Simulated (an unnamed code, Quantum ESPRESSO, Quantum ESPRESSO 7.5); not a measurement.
## H-SiC-H chair, 1 layer: response to a perpendicular field

How does H-SiC-H chair, 1 layer respond to a gate-like field without added charge?

Method: plane-wave DFT, PBEsol, GBRV ultrasoft pseudopotentials (geometry and cross-check by the unnamed code with PAW datasets; geometry under PBE), in Quantum ESPRESSO 7.5.

## Step 1: The structure

The cell holds 4 atoms: 2 H, 1 C and 1 Si. Cell: a = 3.086 Å, b = 3.086 Å, c = 20.113 Å, α = 90.0°, β = 90.0°, γ = 120.0°. Vacuum lies along c.

This sheet is a model structure: its symmetry is held, and its stability is not tested here.

## Step 2: Relaxation with the unnamed code

A relaxation in the unnamed code fixes the structure of this slab for the runs on it.

Input file input.yaml:

```yaml
crystal:
  lattice:
    - [3.0855, 0.0, 0.0]
    - [-1.54275, 2.6721213834, 0.0]
    - [0.0, 0.0, 20.1133333333]
  atoms:
    - { symbol: H, position: [0.6666666667, 0.3333333333, 0.422605237] }
    - { symbol: C, position: [0.6666666667, 0.3333333333, 0.4758037786] }
    - { symbol: Si, position: [0.3333333333, 0.6666666667, 0.5067948293] }
    - { symbol: H, position: [0.3333333333, 0.6666666667, 0.577394763] }
kpoints:
  mp_grid: { grid: [12, 12, 1] }
hamiltonian:
  xc: pbe
scf:
  occupations: { method: fermi_dirac, width: 0.05 }
  convergence: { dr2_threshold: 1.0e-08 }
efield:
  axis: 3
  dipole_correction: true
  ramp_position: 0.97
  ramp_width: 0.04
relax:
  f_tol: 0.01
  cell: { fix: [c, alpha, beta] }
output:
  write_potential: true
  write_density: true
  volumetric_format: npy
```

The run is started by

```console
$ dft run input.yaml --threads 2 --pin off --max-ram 4096MiB --backend cpu --events-out ev --progress --plain --runs-dir out
```

Numbers of over 12 decimals in the logs are rounded to 6 here.

Output:

```text
Warning: relax.cell: scf.convergence.dr2_threshold = 1e-8 eV is looser than the 4e-10 eV advised for a relaxation that steers and ends on the stress (1e-10 eV for each atom of the cell: 4). What an SCF threshold leaves in a stress goes as its square root, and in the free energy as the threshold itself, and one threshold admits the most on a small cell: [figures from the program's tests cut] Set scf.convergence.dr2_threshold to 4e-10 eV or tighter. The threshold is an SCF's pass mark: one that does not reach it within its budget of iterations ends unconverged, or closes short of it on a stop that the run arms, and scf.convergence.dr2_threshold's page says what that costs each kind of run
Engine: dft, aarch64-unknown-linux-gnu
Pseudopotentials: kind: paw
Pseudopotential: H, paw, valence charge 1, recommended cutoff 420 eV (normal), H.paw
Pseudopotential: C, paw, valence charge 4, recommended cutoff 420 eV (normal), C.paw
Pseudopotential: Si, paw, valence charge 4, recommended cutoff 420 eV (normal), Si.paw
Functional definition: PBE
  parameter kappa = 0.804
  parameter beta = 0.066725
  exchange = pbe_x(kappa = kappa, mu = beta*pi^2/3)
  correlation = pbe_c(beta = beta)
Crystal: 4 atoms, lattice volume = 165.831 Å³
Basis set: ecut = 420 eV, 3223 PW (Γ), exchange–correlation on 48×48×270 points (8 copies of the dense FFT grid, shifted against one another)
Bands: 9, of which v1, the nominal top of the filled ones, is band 5 counted from 1 (4 counted from 0)
Symmetry: 6 space group operations
Space group: P3m1 (ITA 156), of the structure as read, at distance tolerance 5.5e-5 Å
k-points: 19 of 144 (time reversal used)
Non-local potential: H, projectors of the file, l = 0: 2, l = 1: 1
Non-local potential: C, projectors of the file, l = 0: 2, l = 1: 2, l = 2: 1
Non-local potential: Si, projectors of the file, l = 0: 2, l = 1: 2, l = 2: 2
PAW form: soft (Blöchl's): semilocal exchange-correlation on the pseudo side does not see the compensation charge
PAW one-centre angular grid: H, 110 points (default); XC on 64 Gauss nodes
PAW one-centre angular grid: C, 110 points (default); XC on 64 Gauss nodes
PAW one-centre angular grid: Si, 110 points (default); XC on 64 Gauss nodes
Initial density: superposition of atomic densities (neutral atoms: chi_scale 0, normalization atom), corrected by the library's trained network
Initial wavefunctions: pseudopotential atomic-orbital guess
Functional: x = pbe(κ = 0.804, μ = 0.219515), c = pbe(β = 0.066725)
SCF iter   1: F=—  HF=-918.908230 eV  |F-HF|=—  |Δ(HF+E_count)|=         —  Δρ=1.80e-3  dr2=1.22e-2  ethr=1.77e-3  p=-0.046 e·Å  D=-5.04e-2 V/Å  ΔV_dip=1.01 eV  dr2_dipole=3.95e-5  V_vac-E_F(+/−)=3.89/2.88 eV  ⟨swp⟩=7.4  Hψ=1618  notcnv=0
efield: sawtooth ramp at fractional position 0.9700 (set: `efield.ramp_position`, or a place that a band, a saddle search or an elastic batch's reference lends), width 0.0400; the density the first Hamiltonian is built on has a dipole p = -0.046 e·Å; the dipole correction subtracts the counter field D = -5.04e-2 V/Å, which shifts the + side's vacuum level by +1.01 eV against the − side's; the planar-averaged density in the ramp window peaks in size at 1.5e-5 e/Å³
preconditioner: auto → none  [insulator: Δε(μ)=3.690 eV  Ē_g=11.737 eV  σ=0.050 eV  W_gap=1.00  n_scr=10 (ndim 8)  ℏωp=9.1 eV  f_vac=0.703  D(μ)=0.00/eV (n_scr^D=0)  ε∞_Penn≈1.6]
SCF iter   2: F=—  HF=-918.910328 eV  |F-HF|=—  |Δ(HF+E_count)|=   2.10e-3  Δρ=8.00e-4  dr2=5.71e-3  ethr=1.22e-4  p=-0.042 e·Å  D=-4.57e-2 V/Å  ΔV_dip=0.92 eV  dr2_dipole=1.64e-3  V_vac-E_F(+/−)=3.64/2.72 eV  ⟨swp⟩=2.7  Hψ=472  notcnv=0
SCF iter   3: F=—  HF=-918.909317 eV  |F-HF|=—  |Δ(HF+E_count)|=   1.01e-3  Δρ=5.44e-4  dr2=1.33e-3  ethr=5.71e-5  p=-0.059 e·Å  D=-6.48e-2 V/Å  ΔV_dip=1.30 eV  dr2_dipole=2.77e-5  V_vac-E_F(+/−)=3.88/2.58 eV  ⟨swp⟩=2.3  Hψ=305  notcnv=0
SCF iter   4: F=—  HF=-918.909344 eV  |F-HF|=—  |Δ(HF+E_count)|=   2.69e-5  Δρ=2.31e-4  dr2=2.25e-4  ethr=1.33e-5  p=-0.061 e·Å  D=-6.71e-2 V/Å  ΔV_dip=1.35 eV  dr2_dipole=4.71e-6  V_vac-E_F(+/−)=3.86/2.52 eV  ⟨swp⟩=2.4  Hψ=249  notcnv=0
SCF iter   5: F=—  HF=-918.909386 eV  |F-HF|=—  |Δ(HF+E_count)|=   4.21e-5  Δρ=5.81e-5  dr2=7.51e-6  ethr=2.25e-6  p=-0.063 e·Å  D=-6.82e-2 V/Å  ΔV_dip=1.37 eV  dr2_dipole=2.36e-8  V_vac-E_F(+/−)=3.85/2.48 eV  ⟨swp⟩=2.7  Hψ=299  notcnv=0
SCF iter   6: F=—  HF=-918.909370 eV  |F-HF|=—  |Δ(HF+E_count)|=   1.65e-5  Δρ=1.42e-5  dr2=2.18e-7  ethr=7.51e-8  p=-0.063 e·Å  D=-6.85e-2 V/Å  ΔV_dip=1.38 eV  dr2_dipole=1.40e-9  V_vac-E_F(+/−)=3.84/2.46 eV  ⟨swp⟩=2.5  Hψ=263  notcnv=0
SCF iter   7: F=—  HF=-918.909370 eV  |F-HF|=—  |Δ(HF+E_count)|=   3.43e-7  Δρ=4.00e-6  dr2=2.99e-8  ethr=2.18e-9  p=-0.063 e·Å  D=-6.86e-2 V/Å  ΔV_dip=1.38 eV  dr2_dipole=1.34e-10  V_vac-E_F(+/−)=3.84/2.46 eV  ⟨swp⟩=2.1  Hψ=254  notcnv=0
SCF iter   8: F=-918.909370 eV  HF=-918.909370 eV  |F-HF|=3.79e-10  |Δ(HF+E_count)|=   7.84e-9  Δρ=1.05e-6  dr2=1.67e-9  ethr=1.00e-10  p=-0.063 e·Å  D=-6.86e-2 V/Å  ΔV_dip=1.38 eV  dr2_dipole=2.30e-11  V_vac-E_F(+/−)=3.84/2.46 eV  ⟨swp⟩=9.0  Hψ=959  notcnv=0
SCF 1 converged in 8 iterations: F = -918.909370 eV  dr2 = 1.67e-9
  greatest PAW one-centre occupation: 0.649 electrons in one spin orbital (limit 2), on the C atom at site 1 (counted from 0), in its partial waves of l = 0
relax step   1: F+E_penalty+E_count = -918.90937027 eV  Δ(F+E_penalty+E_count) = +0.000e0 eV  max|allowed force component| = 2.117e0 eV/Å  Δτ_max = 0.0000 Å  P = +1.420 GPa  Ω = 165.831 Å³  fix = [c, alpha, beta]  reactions: c +2.872 GPa  (8 SCF iters, accepted)
Crystal: 4 atoms, lattice volume = 169.717 Å³
Basis set: ecut = 420 eV, 3307 PW (Γ), exchange–correlation on 48×48×270 points (8 copies of the dense FFT grid, shifted against one another)
Initial density: handed on by an earlier stage of this run
Initial wavefunctions: those handed on with the density
iter 1 solved again at ethr=3.67e-4 eV; its pass at ethr=3.10e-3 eV (dr2=3.67e-2 eV) is discarded
SCF iter   1: F=—  HF=-919.004228 eV  |F-HF|=—  |Δ(HF+E_count)|=         —  Δρ=3.32e-3  dr2=3.68e-2  ethr=3.67e-4  p=-0.064 e·Å  D=-6.86e-2 V/Å  ΔV_dip=1.38 eV  dr2_dipole=3.04e-3  V_vac-E_F(+/−)=3.85/2.47 eV  ⟨swp⟩=1.0  Hψ=1642  notcnv=0
[...]
SCF iter   5: F=—  HF=-919.004979 eV  |F-HF|=—  |Δ(HF+E_count)|=   2.61e-5  Δρ=5.63e-5  dr2=2.34e-6  ethr=4.86e-7  p=-0.081 e·Å  D=-8.61e-2 V/Å  ΔV_dip=1.73 eV  dr2_dipole=2.12e-9  V_vac-E_F(+/−)=4.33/2.60 eV  ⟨swp⟩=2.2  Hψ=230  notcnv=0
SCF iter   6: F=—  HF=-919.004990 eV  |F-HF|=—  |Δ(HF+E_count)|=   1.11e-5  Δρ=7.84e-6  dr2=7.55e-8  ethr=2.34e-8  p=-0.081 e·Å  D=-8.60e-2 V/Å  ΔV_dip=1.73 eV  dr2_dipole=2.39e-10  V_vac-E_F(+/−)=4.33/2.60 eV  ⟨swp⟩=1.8  Hψ=216  notcnv=0
SCF iter   7: F=-919.004990 eV  HF=-919.004990 eV  |F-HF|=5.91e-10  |Δ(HF+E_count)|=   4.18e-8  Δρ=1.73e-6  dr2=2.86e-9  ethr=1.00e-10  p=-0.081 e·Å  D=-8.60e-2 V/Å  ΔV_dip=1.73 eV  dr2_dipole=9.30e-12  V_vac-E_F(+/−)=4.33/2.60 eV  ⟨swp⟩=9.3  Hψ=998  notcnv=0
SCF 3 converged in 7 iterations: F = -919.004990 eV  dr2 = 2.86e-9
  greatest PAW one-centre occupation: 0.645 electrons in one spin orbital (limit 2), on the C atom at site 1 (counted from 0), in its partial waves of l = 0
relax step   3: F+E_penalty+E_count = -919.00499032 eV  Δ(F+E_penalty+E_count) = -1.120e-2 eV  max|allowed force component| = 1.011e-1 eV/Å  Δτ_max = 0.0279 Å  P = +0.020 GPa  Ω = 169.711 Å³  energy of the carried Pulay correction = -1.515e-3 eV  fix = [c, alpha, beta]  reactions: c +0.023 GPa  (7 SCF iters, accepted)
[...]
relax step   4: F+E_penalty+E_count = -919.00509483 eV  Δ(F+E_penalty+E_count) = -1.045e-4 eV  max|allowed force component| = 6.026e-3 eV/Å  Δτ_max = 0.0024 Å  P = -0.001 GPa  Ω = 169.891 Å³  energy of the carried Pulay correction = -1.584e-3 eV  fix = [c, alpha, beta]  reactions: c +0.007 GPa  (6 SCF iters, accepted)
Initial wavefunctions: pseudopotential atomic-orbital guess (no wavefunctions were taken with the density)
iter 1 solved again at ethr=9.72e-7 eV; its pass at ethr=3.10e-3 eV (dr2=9.72e-5 eV) is discarded
SCF iter   1: F=—  HF=-919.005917 eV  |F-HF|=—  |Δ(HF+E_count)|=         —  Δρ=9.39e-5  dr2=9.21e-7  ethr=9.72e-7  p=-0.082 e·Å  D=-8.72e-2 V/Å  ΔV_dip=1.75 eV  dr2_dipole=6.75e-10  V_vac-E_F(+/−)=4.37/2.62 eV  ⟨swp⟩=3.4  Hψ=2098  notcnv=0
efield: sawtooth ramp at fractional position 0.9700 (set: `efield.ramp_position`, or a place that a band, a saddle search or an elastic batch's reference lends), width 0.0400; the density the first Hamiltonian is built on has a dipole p = -0.082 e·Å; the dipole correction subtracts the counter field D = -8.72e-2 V/Å, which shifts the + side's vacuum level by +1.75 eV against the − side's; the planar-averaged density in the ramp window peaks in size at 1.8e-6 e/Å³
preconditioner: auto → none  [insulator: Δε(μ)=3.750 eV  Ē_g=11.468 eV  σ=0.050 eV  W_gap=1.00  n_scr=10 (ndim 8)  ℏωp=9.0 eV  f_vac=0.714  D(μ)=0.00/eV (n_scr^D=0)  ε∞_Penn≈1.6]
SCF iter   2: F=—  HF=-919.006578 eV  |F-HF|=—  |Δ(HF+E_count)|=   6.61e-4  Δρ=4.69e-5  dr2=2.36e-7  ethr=9.21e-9  p=-0.082 e·Å  D=-8.72e-2 V/Å  ΔV_dip=1.75 eV  dr2_dipole=2.57e-9  V_vac-E_F(+/−)=4.36/2.61 eV  ⟨swp⟩=2.1  Hψ=274  notcnv=0
SCF iter   3: F=—  HF=-919.006860 eV  |F-HF|=—  |Δ(HF+E_count)|=   2.82e-4  Δρ=1.19e-5  dr2=2.19e-7  ethr=2.36e-9  p=-0.082 e·Å  D=-8.72e-2 V/Å  ΔV_dip=1.75 eV  dr2_dipole=3.05e-8  V_vac-E_F(+/−)=4.36/2.61 eV  ⟨swp⟩=2.1  Hψ=298  notcnv=0
SCF iter   4: F=—  HF=-919.006889 eV  |F-HF|=—  |Δ(HF+E_count)|=   2.85e-5  Δρ=2.82e-6  dr2=1.23e-8  ethr=2.19e-9  p=-0.082 e·Å  D=-8.72e-2 V/Å  ΔV_dip=1.75 eV  dr2_dipole=2.58e-9  V_vac-E_F(+/−)=4.36/2.60 eV  ⟨swp⟩=2.2  Hψ=231  notcnv=0
SCF iter   5: F=-919.006892 eV  HF=-919.006892 eV  |F-HF|=2.19e-7  |Δ(HF+E_count)|=   3.53e-6  Δρ=7.14e-7  dr2=2.75e-10  ethr=1.00e-10  p=-0.082 e·Å  D=-8.72e-2 V/Å  ΔV_dip=1.75 eV  dr2_dipole=6.95e-12  V_vac-E_F(+/−)=4.36/2.60 eV  ⟨swp⟩=13.2  Hψ=1432  notcnv=0
SCF 5 converged in 5 iterations: F = -919.006892 eV  dr2 = 2.75e-10
relax step   5: F+E_penalty+E_count = -919.00689248 eV  Δ(F+E_penalty+E_count) = -1.798e-3 eV  max|allowed force component| = 5.677e-3 eV/Å  Δτ_max = 0.0000 Å  P = +0.009 GPa  Ω = 169.891 Å³  fix = [c, alpha, beta]  reactions: c +0.002 GPa  stress off target by 1.25e-2 GPa on what of the cell is left free  SCF on the basis re-selected at this cell (its energy is not comparable with the rows above)  (5 SCF iters)
basis re-selected at this cell: Δ(F+E_penalty+E_count) = -1.798e-3 eV, ΔP = +0.010 GPa vs the last step (what re-selecting the basis moved, of the pressure what is left beyond the Pulay correction that the steps carried, after the strain that the cell walked since its last selection, with what the two solves' SCF thresholds leave and, on support functions, any second-order correction that the steps lacked; it is no m [...]
WARN: The output density's exchange-correlation potential varies sharply where the density is thin. Do not read a vacuum level from v_tot or v_xc, or from such a field of the output density. On a cell that repeats whose density bears no net charge and no dipole along the vacuum's axis use v_es (v_loc + v_h of the components); under efield.dipole_correction with no amplitude use v_es + v_field, which holds any externa [...]
SCF converged after 5 iterations
Free energy (F): -919.006892 eV
Harris-Foulkes:  -919.006892 eV  (|F-HF|=2.19e-7)
Internal energy: -919.006892 eV  (E = F + TS)
E sigma→0 (E₀):  -919.006892 eV
Fermi energy:    -1.505603 eV
Dipole field:    D = -0.087176 V/Å  (p = -0.081847 e·Å, saw-weighted, corrected)
Work function:   Φ+ = 4.3579 eV   Φ− = 2.6045 eV
Levels:          The Fermi level and band energies are counted from a zero that moves with the ramp; work functions are not
--- Per-component energies (eV) ---
  E_band       = -86.021356
  E_kinetic    = 160.670998
  E_local      = -2758.325446  (includes V_loc(G=0)·N_el)
  E_nonlocal   = 55.466085
  E_hartree    = 1298.783650
  E_xc         = -122.281435
  E_vxc        = -130.827076  (∫ρ·V_xc dr)
  E_paw        = -613.244361  (= ΣΔE_a)
  E_vpaw       = -10.626298  (= ΣTr[D̂ρ^β])
  E_aug_tail   = -0.002548  (compensation charges beyond the density's cutoff)
  E_efield     = 0.003568  (sawtooth field / dipole correction)
  E_vefield    = 0.055285  (∫n·V_field dr)
  E_ewald      = 1059.922598
  E_smearing   = -0.000000  (= −TS)
  E_closure    = -0.000000  (closes the sum)
  Σ components = -919.006892   (vs F -919.006892, Δ=0.00e0)
--- Forces (eV/Å), atoms counted from 1 ---
  atom   1  H      0.00000000    -0.00000000     0.00484441
  atom   2  C     -0.00000000     0.00000000    -0.00432670
  atom   3  Si     0.00000000    -0.00000000    -0.00567456
  atom   4  H      0.00000000     0.00000000     0.00516734
  max |Σ_I F_I| component: 1.05e-5 eV/Å
--- Stress (GPa, compression-positive) ---
        0.012480       0.000000      -0.000000
        0.000000       0.012480      -0.000000
       -0.000000      -0.000000       0.001951
  P = ⅓ Tr σ = 0.0090 GPa (0.090 kbar)
--- Band table (eV; the first three rows and the last of 19) ---
  k-point 0: bands = ["-16.7755", "-10.4039", "-5.7507", "-3.4048", "-3.4048", "0.3708", "1.6300", "2.2662", "2.3437"]
  k-point 1: bands = ["-16.6698", "-10.3267", "-5.7190", "-3.9606", "-3.5495", "0.4984", "1.7720", "2.3813", "2.6922"]
  k-point 2: bands = ["-16.3582", "-10.1137", "-5.6958", "-5.1419", "-3.9055", "0.8571", "2.1857", "2.5301", "2.8229"]
  k-point 18: bands = ["-13.8559", "-10.0969", "-7.8753", "-7.3024", "-5.5293", "1.8874", "3.8329", "3.8800", "6.0909"]
--- Relaxed structure (4 steps of the walk, 4 accepted, 1 SCFs on fresh bases) ---
  F+E_penalty+E_count = -919.00689248 eV   max|allowed force component| = 5.677e-3 eV/Å   (the final SCF, on the basis selected at the relaxed cell)
  cell:  # Å, volume = 169.8910 Å³
    - [3.123042, 0, 0]
    - [-1.561521, 2.704634, 0]
    - [0, 0, 20.1133333333]
  atoms:
    - { symbol: H, position: [0.666667, 0.333333, 0.421474] }
    - { symbol: C, position: [0.666667, 0.333333, 0.476514] }
    - { symbol: Si, position: [0.333333, 0.666667, 0.505107] }
    - { symbol: H, position: [0.333333, 0.666667, 0.579504] }
```

It took 19 s on 2 threads of Arm Neoverse N1, shared host; peak memory 0.36 GiB.

Step by step:

```csv
step,energy less that of the first step (eV),largest force component (eV/Å),pressure (GPa),volume (Å³)
1,0.0000,2.1166,1.42,165.83
2,-0.0844,0.5225,0.49,169.72
3,-0.0956,0.1011,0.02,169.71
4,-0.0957,0.0060,0.00,169.89
5*,-0.0975,0.0057,0.01,169.89
```

Relaxation steps marked * repeat the geometry before them on a plane-wave basis chosen anew for their cell, so energy and pressure can jump there.

```
cell as run  before  after  change
      a (Å)   3.086  3.123  +1.2 %
      b (Å)   3.086  3.123  +1.2 %
```

The atoms that moved most (Å, along periodic axes as changes of fractional coordinates times the final cell, across vacuum about the mean position):

```
atom     dx     dy      dz  length
  H4  0.000  0.000   0.042   0.042
 Si3  0.000  0.000  -0.034   0.034
  H1  0.000  0.000  -0.023   0.023
  C2  0.000  0.000   0.014   0.014
```

Final coordinates:

```xyz
4
Lattice="3.1230 0.0000 0.0000 -1.5615 2.7046 0.0000 0.0000 0.0000 20.1133" Properties=species:S:1:pos:R:3
H     1.5615    0.9015    8.4772
C     1.5615    0.9015    9.5843
Si    0.0000    1.8031   10.1594
H     0.0000    1.8031   11.6558
```

Read from the output:

- free energy: -919.0069 eV
- Fermi energy: -1.506 eV
- gap by band count: 3.776 eV
- symmetry operations: 6
- dipole along the normal: -0.08185 e·Å
- vacuum level at the upper face over a Fermi level inside the gap: 4.358 eV
- vacuum level at the lower face over a Fermi level inside the gap: 2.604 eV

(Part 1 of 6 ends here.)

[Logs are printed without paths, hosts, clocks, repeated set-up lines and the standing remarks that a program may print on its own settings, such as how far it seeks lower states.]

[Hosts, paths, dates, database ids (printed as entryN), source tags and the programs' standing remarks are cut or masked in the printed files.]

[Maps of the electrostatic potential energy from the unnamed code leave out the sawtooth potential of an applied field or a dipole correction, so their vacuum need not be flat; planar profiles and work functions include it.]
